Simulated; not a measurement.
The calculation used DFT PBE, scalar-relativistic, plane waves, PAW, and for the lanthanide a 4f-in-core norm-conserving potential. All cells share a 690 eV cutoff and Γ-centred k meshes spaced at most about 0.3 Å⁻¹ (about 0.25 or finer for metals, 2π included). No spin polarisation.

All energies are static (0 K, no zero-point motion).

Two relaxed structures of LiSm:

A. Space group Pm-3m (No. 221), cubic, a = 3.773 Å. Li has 8 Sm at 3.27 Å and 6 Li at 3.77 Å; Sm is surrounded by 8 Li at 3.27 Å and 6 Sm at 3.77 Å.

B. Space group P4/nmm (No. 129), tetragonal, a = 3.677 Å, c = 7.942 Å. Li has 4 Li at 2.93 Å, 5 Sm at 3.35–3.47 Å and 4 Li at 3.68 Å; Sm is surrounded by 5 Li at 3.35–3.47 Å and 8 Sm at 3.51–3.68 Å.

Problem. Which form is favoured at zero pressure, and by what margin per atom?

Solution. B is lower, by 97 meV/atom. A has the caesium chloride type, space group Pm-3m (No. 221), 26.9 Å³/atom and no gap on its mesh; B has space group P4/nmm (No. 129), 26.8 Å³/atom and no gap. Counting all near atoms (those within 1.25 times the shortest distance at each site; a plus sign parts nearer from farther groups), A has Li 8+6, Sm 8+6 and B has Li 4+5, Sm 13. Even the lower one lies +0.06 eV/atom against the reference forms of the elements (uncorrected), so neither is stable at this level. Both come from invented guesses. Shaken at random and relaxed again, B came back. Checks on B: no imaginary mode on a 2×2×1 q mesh.

Cells without such a test can be saddle points.

The lanthanide is trivalent by construction, without f bands, f moments or other valences.
